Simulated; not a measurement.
**RbYbO2 (NaFeO2 type): exact exchange against the cheap answer**

An exercise on one series of results from a longer session: the logs are not shown, and one member is left open.

Program: an electronic-structure code. Level of theory: DFT at several levels, plane waves, PAW. These are calculated values, not measurements.

3 further runs of the same task are left out: 1 that didn't finish, 2 set aside as unsound or not needed.

## The system as given

The structure is trigonal, space group R-3m (No. 166). Conventional cell: a = 3.413 Å, b = 3.413 Å, c = 19.202 Å, α = 90.00°, β = 90.00°, γ = 120.00°. Rb (site symmetry -3m) has 6 O at 2.86 Å as nearest neighbours. Yb (site symmetry -3m) is surrounded by 6 O at 2.27 Å. O (site symmetry 3m) is surrounded by 3 Yb at 2.27 Å and 3 Rb at 2.86 Å.

As a file:

```cif
data_structure
_symmetry_space_group_name_H-M 'P 1'
_symmetry_Int_Tables_number 1
_cell_length_a 6.6971
_cell_length_b 6.6971
_cell_length_c 6.6971
_cell_angle_alpha 29.528
_cell_angle_beta 29.528
_cell_angle_gamma 29.528
_cell_volume 64.58
loop_
_atom_site_label
_atom_site_type_symbol
_atom_site_fract_x
_atom_site_fract_y
_atom_site_fract_z
_atom_site_occupancy
Rb1 Rb 0.50000 0.50000 0.50000 1
Yb1 Yb 0.00000 0.00000 0.00000 1
O1 O 0.27461 0.27461 0.27461 1
O2 O 0.72539 0.72539 0.72539 1
```

At PBE+U (U_eff = 6 eV on Yb 4f), an earlier run found 3.88 GPa for this cell of 16.146 Å³/atom (8×8×8 mesh), gap on the mesh 2.10 eV, moments in the atoms' spheres Yb 0.96 μB. The cell is compressed at this level.

The cell stays fixed from here on.

Levels to run, all on a 4×4×4 mesh: PBE with U = 6 eV on Yb 4f; PBE; PBE0 + D4; HSE06 form (fraction 0.2); HSE06 form (screening 0.15 Å⁻¹). Hardware: 4 threads of Arm Neoverse V2, shared host.

Set-up of the first run:

The input, input.yaml:

```yaml
crystal:
  lattice:
    - [1.7066964434, 0.985361651, 6.4005760148]
    - [-1.7066964434, 0.985361651, 6.4005760148]
    - [0.0, -1.970723302, 6.4005760148]
  atoms:
    - { symbol: Rb, position: [0.5, 0.5, 0.5] }
    - { symbol: Yb, position: [0.0, 0.0, 0.0], spin: 1.05 }
    - { symbol: O, position: [0.2746073659, 0.2746073659, 0.2746073659] }
    - { symbol: O, position: [0.7253926341, 0.7253926341, 0.7253926341] }
basis:
  ecutwfc: 420
  ecutrho_ratio: 4
kpoints:
  mp_grid: { grid: [4, 4, 4] }
hamiltonian:
  xc: pbe
  hubbard: { sites: [{ species: Yb, l: f, u_eff: 6.0 }] }
scf:
  occupations: { method: gaussian, width: 0.05 }
  lower_state_search: "off"
output:
  forces: true
  stress: true
  eigenvalues: true
  populations: true
  hubbard: { sites: [{ species: Yb, l: f }] }
  write_density: true
  write_potential: true
  elf: true
  volumetric_format: npy
magnetization:
  spin_polarized: true
checkpoint:
  read: start.run
  write: ck
  compress: false
  write_wavefunctions: false
  write_every: 100000
```

It reads its starting density from start.run, saved by an earlier run on this cell.

The run is started by

```console
$ dft run input.yaml --threads 4 --pin off --max-ram 6144MiB --backend cpu --events-out ev --progress --plain --runs-dir out
```

Steps of the session up to this table: PBE with U = 6 eV on Yb 4f; PBE; PBE0 + D4; HSE06 form (fraction 0.2); HSE06 form (screening 0.15 Å⁻¹).

One table of the session follows, with a row left open; its other results are not shown here.

```
                          level  gap on the mesh (eV)  pressure (GPa)  largest spin moment (μB)
     PBE with U = 6 eV on Yb 4f                  2.09             3.9                      0.96
                            PBE                 metal             4.6                      0.79
                      PBE0 + D4                  5.42            -0.1                      0.98
      HSE06 form (fraction 0.2)                     ?               ?                         ?
HSE06 form (screening 0.15 Å⁻¹)                  4.82             1.7                      0.98
```

**Question.** Estimate the row for HSE06 form (fraction 0.2).

The run gave: gap on the mesh (eV): 3.57; pressure (GPa): 2.2; largest spin moment (μB): 0.97.

To keep in mind: «metal» means no gap on the mesh; bands that overlap can still move apart without opening one. Gaps are over this coarse mesh alone, and total energies of different levels can't be compared. The program warned that the SCF threshold is loose for the stress of this hybrid run. Warnings in the runs' records: stress scf threshold loose, stability check not made, stress exchange threshold loose, given moment on shells.

Timing: 6 timed runs behind this (inputs of 4 atoms) took 1.8 to 42 s of wall time each (median 31 s), on 4 threads of Arm Neoverse V2. Of these: PBE+U single point, 1.8 s; PBE single point, 2.5 s; PBE+U fixed-volume relaxation, 25 s. The times give a sense of scale, and aren't a controlled comparison. The machines were shared with other jobs. The program was a development build.
